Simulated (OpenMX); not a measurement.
# SiTe (Pm-3m) in OpenMX: a series of runs, part 2 of 2

OpenMX 3.8.5.

**3. Band structure, PBE**

This run uses another cell than the first one, of 24.61 Å³/atom, 1.045 times its volume.

SiTe.dat reads:

```
System.CurrrentDirectory             ./
System.Name                          SiTe
DATA.PATH                            ./DFT_DATA13
level.of.stdout                      1
level.of.fileout                     0
Species.Number                       2
<Definition.of.Atomic.Species
  Si  Si7.0-s2p2d1           Si_PBE13
  Te  Te7.0-s3p2d2f1         Te_PBE13
Definition.of.Atomic.Species>

Atoms.Number                         2
Atoms.SpeciesAndCoordinates.Unit     FRAC
<Atoms.SpeciesAndCoordinates
    1  Si    0.0000000000    0.0000000000    0.0000000000   2.000  2.000
    2  Te    0.5000000000    0.5000000000    0.5000000000   8.000  8.000
Atoms.SpeciesAndCoordinates>

Atoms.UnitVectors.Unit               Ang
<Atoms.UnitVectors
     3.6646685965    0.0000000000    0.0000000000
     0.0000000000    3.6646685965    0.0000000000
     0.0000000000    0.0000000000    3.6646685965
Atoms.UnitVectors>

scf.XcType                           GGA-PBE
scf.SpinPolarization                 off
scf.ElectronicTemperature            580.226
scf.energycutoff                     500.0
scf.maxIter                          100
scf.EigenvalueSolver                 band
scf.Kgrid                            5 5 5
scf.Mixing.Type                      rmm-diisk
scf.Init.Mixing.Weight               0.05
scf.Min.Mixing.Weight                0.001
scf.Max.Mixing.Weight                0.3
scf.Mixing.History                   25
scf.Mixing.StartPulay                8
scf.criterion                        1.0e-8
scf.stress.tensor                    on
MD.Type                              nomd
Band.dispersion                      on
Band.Nkpath                          6
<Band.kpath
   11   0.000000  0.000000  0.000000    0.000000  0.500000  0.000000  G X
   11   0.000000  0.500000  0.000000    0.500000  0.500000  0.000000  X M
   15   0.500000  0.500000  0.000000    0.000000  0.000000  0.000000  M G
   18   0.000000  0.000000  0.000000    0.500000  0.500000  0.500000  G R
   15   0.500000  0.500000  0.500000    0.000000  0.500000  0.000000  R X
   11   0.500000  0.500000  0.000000    0.500000  0.500000  0.500000  M R
Band.kpath>
```

Potentials or basis: OpenMX 2013 PBE set, Si7.0-s2p2d1, Te7.0-s3p2d2f1, grid cutoff 500 Ry.

Launch:

```bash
> openmx SiTe.dat -nt 1 > SiTe.std
```

SiTe.out:

```text
Required cutoff energy (Ryd) for 3D-grids = 500.0000
      Used cutoff energy (Ryd) for 3D-grids = 494.1113, 494.1113, 494.1113
  Num. of grids of a-, b-, and c-axes = 49, 49, 49

  Num.Grid1.    49
  Num.Grid2.    49
  Num.Grid3.    49

  Cell_Volume =    332.124280938966 (Bohr^3)
  GridVol     =      0.002823009808 (Bohr^3)
  Cell vectors (bohr) of the grid cell (gtv)
    gtv_a =  0.141331009925,  0.000000000000,  0.000000000000
    gtv_b =  0.000000000000,  0.141331009925,  0.000000000000
    gtv_c =  0.000000000000,  0.000000000000,  0.141331009925
    |gtv_a| =  0.141331009925
    |gtv_b| =  0.141331009925
    |gtv_c| =  0.141331009925

***********************************************************

***********************************************************
                  SCF history at MD= 1
***********************************************************

   SCF=   1  NormRD=  1.000000000000  Uele= -18.108353632581
   SCF=   2  NormRD=  1.387663223357  Uele= -18.038884910567
   SCF=   3  NormRD=  1.345291019187  Uele= -18.022597176545
   SCF=   4  NormRD=  0.681959667689  Uele= -17.771555398366
   SCF=   5  NormRD=  0.414493246108  Uele= -17.763199869583
   SCF=   6  NormRD=  0.279018173307  Uele= -17.824108085704
   SCF=   7  NormRD=  0.189920943852  Uele= -17.878580644203
   SCF=   8  NormRD=  0.129500995672  Uele= -17.916552525703
   SCF=   9  NormRD=  0.007367576663  Uele= -17.991909756289
   SCF=  10  NormRD=  0.006268555462  Uele= -17.982774858805
   SCF=  11  NormRD=  0.000277011654  Uele= -17.985824374158
   SCF=  12  NormRD=  0.000052088486  Uele= -17.985859919835
   SCF=  13  NormRD=  0.000001152740  Uele= -17.985831097200
   SCF=  14  NormRD=  0.000000140412  Uele= -17.985830504767
   SCF=  15  NormRD=  0.000000040719  Uele= -17.985830447142
   SCF=  16  NormRD=  0.000000017173  Uele= -17.985830433562
   SCF=  17  NormRD=  0.000000000788  Uele= -17.985830423208
   SCF=  18  NormRD=  0.000000000117  Uele= -17.985830423595

[... 152 lines left out ...]
  px          1   -0.016662790 -0.016662790  -0.033325581   0.000000000
  py          1   -0.016662905 -0.016662905  -0.033325810   0.000000000
  pz          1   -0.016662870 -0.016662870  -0.033325740   0.000000000
   sum over m     -0.049988565 -0.049988565  -0.099977131   0.000000000
   sum over m+mul  0.625583220  0.625583220   1.251166441   0.000000000
  d3z^2-r^2   0    0.006638924  0.006638924   0.013277849   0.000000000
  dx^2-y^2    0    0.006638922  0.006638922   0.013277845   0.000000000
  dxy         0    0.018144065  0.018144065   0.036288129   0.000000000
  dxz         0    0.018144039  0.018144039   0.036288078   0.000000000
  dyz         0    0.018144114  0.018144114   0.036288229   0.000000000
   sum over m      0.067710065  0.067710065   0.135420129   0.000000000
   sum over m+mul  0.067710065  0.067710065   0.135420129   0.000000000

    2   Te          Up spin      Down spin     Sum           Diff
            multiple
  s           0    0.983043377  0.983043377   1.966086754   0.000000000
   sum over m      0.983043377  0.983043377   1.966086754   0.000000000
  s           1   -0.006156849 -0.006156849  -0.012313699   0.000000000
   sum over m     -0.006156849 -0.006156849  -0.012313699   0.000000000
  s           2   -0.004339746 -0.004339746  -0.008679492   0.000000000
   sum over m     -0.004339746 -0.004339746  -0.008679492   0.000000000
   sum over m+mul  0.972546782  0.972546782   1.945093563   0.000000000
  px          0    0.688765064  0.688765064   1.377530127   0.000000000
  py          0    0.688765312  0.688765312   1.377530624   0.000000000
  pz          0    0.688765287  0.688765287   1.377530575   0.000000000
   sum over m      2.066295663  2.066295663   4.132591326   0.000000000
  px          1    0.001128970  0.001128970   0.002257939   0.000000000
  py          1    0.001129005  0.001129005   0.002258009   0.000000000
  pz          1    0.001129005  0.001129005   0.002258009   0.000000000
   sum over m      0.003386979  0.003386979   0.006773958   0.000000000
   sum over m+mul  2.069682642  2.069682642   4.139365284   0.000000000
  d3z^2-r^2   0    0.999972200  0.999972200   1.999944400   0.000000000
  dx^2-y^2    0    0.999972199  0.999972199   1.999944397   0.000000000
  dxy         0    1.000009341  1.000009341   2.000018682   0.000000000
  dxz         0    1.000009341  1.000009341   2.000018682   0.000000000
  dyz         0    1.000009341  1.000009341   2.000018682   0.000000000
   sum over m      4.999972422  4.999972422   9.999944843   0.000000000
  d3z^2-r^2   1    0.056380904  0.056380904   0.112761809   0.000000000
  dx^2-y^2    1    0.056380998  0.056380998   0.112761997   0.000000000
  dxy         1    0.075339398  0.075339398   0.150678796   0.000000000
  dxz         1    0.075339394  0.075339394   0.150678788   0.000000000
  dyz         1    0.075339620  0.075339620   0.150679240   0.000000000
   sum over m      0.338780315  0.338780315   0.677560629   0.000000000
   sum over m+mul  5.338752736  5.338752736  10.677505473   0.000000000
  f5z^2-3r^2  0    0.012956481  0.012956481   0.025912963   0.000000000
  f5xz^2-xr^2 0    0.009481389  0.009481389   0.018962779   0.000000000
  f5yz^2-yr^2 0    0.009481390  0.009481390   0.018962781   0.000000000
  fzx^2-zy^2  0    0.007396353  0.007396353   0.014792706   0.000000000
  fxyz        0    0.031298554  0.031298554   0.062597108   0.000000000
  fx^3-3*xy^2 0    0.010871434  0.010871434   0.021742868   0.000000000
  f3yx^2-y^3  0    0.010871457  0.010871457   0.021742913   0.000000000
   sum over m      0.092357058  0.092357058   0.184714116   0.000000000
   sum over m+mul  0.092357058  0.092357058   0.184714116   0.000000000

***********************************************************
       xyz-coordinates (Ang) and forces (Hartree/Bohr)
***********************************************************

<coordinates.forces
  2
    1    Si     0.00000   0.00000   0.00000  -0.000000000016 -0.000000000000 -0.000000000000
    2    Te     1.83233   1.83233   1.83233   0.000000000017  0.000000000000  0.000000000000
coordinates.forces>

***********************************************************
       Fractional coordinates of the final structure
***********************************************************

     1     Si     0.00000000000000   0.00000000000000   0.00000000000000
     2     Te     0.50000000000000   0.50000000000000   0.50000000000000
```

What came out:

| Property | Result |
| --- | --- |
| Free energy | -2800.8212 eV |
| Pressure | -1.8 GPa |
| Band gap along the path | none (metal or under the smearing width) |
| Mulliken charges | Si +0.95; Te -0.95 e |

Levels at the corners of the path, in eV from the Fermi level:
```csv
point,band 7,band 8,band 9,band 10,band 11,band 12,band 13,band 14
Γ,-5.20,-2.14,-2.14,-2.14,2.97,2.97,4.98,4.98
X,-9.03,-0.31,-0.31,-0.22,0.14,1.33,1.33,5.24
M,-6.93,-5.69,-5.69,0.71,2.25,3.65,3.65,6.37
Γ,-5.20,-2.14,-2.14,-2.14,2.97,2.97,4.98,4.98
R,-5.74,-3.66,-3.66,-3.66,-2.07,-2.07,-2.07,14.83
X|M,-9.03,-0.31,-0.31,-0.22,0.14,1.33,1.33,5.24
R,-5.74,-3.66,-3.66,-3.66,-2.07,-2.07,-2.07,14.83
```

Caveat: the basis has few d functions beyond the semicore shells, which can make volumes several per cent too large; Mulliken charges move with the basis; spin-orbit coupling is left out, which moves the levels of the heavy elements; the basis of atomic orbitals isn't converged, which shifts pressures, moduli and gaps.
